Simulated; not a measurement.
The calculation used an electronic-structure code, DFT PBE, scalar-relativistic, plane waves, PAW. All cells share a 420 eV cutoff and Γ-centred k meshes spaced at most about 0.3 Å⁻¹ (about 0.25 or finer for metals, 2π included). No spin polarisation in the final relaxations.

All energies are static (0 K, no zero-point motion).

Two relaxed structures of HfB3N:

1.

```
CELL_PARAMETERS angstrom
3.61493 0.00000 0.00000
0.00000 3.61493 0.00000
0.00000 0.00000 3.61493
ATOMIC_POSITIONS crystal
Hf 0.00000 0.00000 0.00000
B 0.50000 0.50000 0.00000
B 0.50000 0.00000 0.50000
B 0.00000 0.50000 0.50000
N 0.50000 0.50000 0.50000
```

2.

```
CELL_PARAMETERS angstrom
3.70615 0.00000 0.00000
-1.85307 3.20962 0.00000
0.00000 0.00000 4.25446
ATOMIC_POSITIONS crystal
Hf 0.00000 0.00000 0.50000
B 0.50000 0.00000 0.00000
B 0.00000 0.50000 0.00000
B 0.50000 0.50000 0.00000
N 0.00000 0.00000 0.00000
```

Question: Which would you expect to be lower, and how large is the difference?

Answer: Cell 2 is lower, by 256 meV/atom. Cell 1 has the antiperovskite type, space group Pm-3m (No. 221), 9.4 Å³/atom and no gap on its mesh; cell 2 has space group P6/mmm (No. 191), 10.1 Å³/atom and no gap. Counting B or N atoms around Hf (for each partner element, those within 1.25 times its shortest distance or 1.15 times the sum of covalent radii, where it is the nearest in units of that sum or under 1.3; a plus sign parts groups by distance over the sum of covalent radii), cell 1 has Hf 12+8 and cell 2 has Hf 2+12. Cell 2 holds B–B nets (shortest 1.85 Å); in cell 1 the shortest B–B distance is 2.56 Å. The lower one is the more open, so pressure narrows the difference. Even the lower one lies +1.01 eV/atom against the reference forms of the elements (uncorrected), so neither is stable at this level. Both come from invented guesses. A third cell relaxed alike, in R32, lies 1.20 eV/atom below the lower of the two.

Spin–orbit coupling, which can matter for Hf, is left out. Cells relaxed within their symmetry can be saddle points.

Run times: 3 of the runs behind this (PBE cell relaxation; inputs of 5 atoms) took 25 s to 3.1 min of wall time each, on one thread of Arm Neoverse N1. Launch command: `dft run input.yaml --threads 1 --pin off --max-ram 2560MiB --backend cpu --events-out ev --progress --plain --runs-dir out`. The hosts were shared, and the program was a development build.
